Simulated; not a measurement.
Computed with DFT PBE, scalar-relativistic, plane waves, PAW. Several structures of Bi2O were relaxed, and the powder pattern of one of them was computed from 10° to 70° in 2θ (λ = 1.5406 Å; lines under 1 % are left out).

Cu Kα1 powder pattern (kinematic, no thermal factors).
2θ (°) (relative intensity): 25.45 (47), 29.25 (2), 29.67 (11), 30.24 (14), 30.38 (18), 32.90 (38), 33.02 (100), 39.93 (14), 40.04 (10), 41.62 (3), 42.58 (2), 47.29 (9), 47.97 (1), 48.43 (5), 49.80 (8), 49.89 (22), 52.28 (4), 53.81 (15), 54.06 (9), 54.71 (7), 55.51 (1), 57.16 (3), 60.43 (20), 60.67 (9), 61.60 (2), 61.62 (3), 61.68 (2), 62.88 (3), 63.20 (4), 64.45 (9), 64.75 (11), 68.14 (6), 69.28 (6)

Problem. Which structure gives it?
A.

Space group R-3m:H (No. 166). a = 3.426 Å, b = 3.426 Å, c = 19.640 Å, α = 90.00°, β = 90.00°, γ = 120.00°
```csv
atom,site,symmetry,x,y,z
Bi,6c,3m,0.0000,0.0000,0.2451
O,3a,-3m,0.0000,0.0000,0.0000
```

B.

Space group Pnnm (No. 58). a = 5.906 Å, b = 6.993 Å, c = 3.390 Å, α = 90.00°, β = 90.00°, γ = 90.00°
```csv
atom,site,symmetry,x,y,z
Bi,4g,..m,0.1786,0.2833,0.0000
O,2a,..2/m,0.0000,0.0000,0.0000
```

C.

Space group I4/mmm (No. 139). a = 4.809 Å, b = 4.809 Å, c = 6.615 Å, α = 90.00°, β = 90.00°, γ = 90.00°
```csv
atom,site,symmetry,x,y,z
Bi,4c,mmm.,0.0000,0.5000,0.0000
O,2a,4/mmm,0.0000,0.0000,0.0000
```

Solution. B. Its strongest line, at 2θ = 33.02°, has d = λ/(2 sin θ) = 2.710 Å and is the (1 1 1) reflection of the conventional Pnnm cell with a = 5.906 Å, b = 6.993 Å, c = 3.390 Å. The others have their strongest lines at 31.5° (A); 26.2° (C).

The cells needn't be stable.
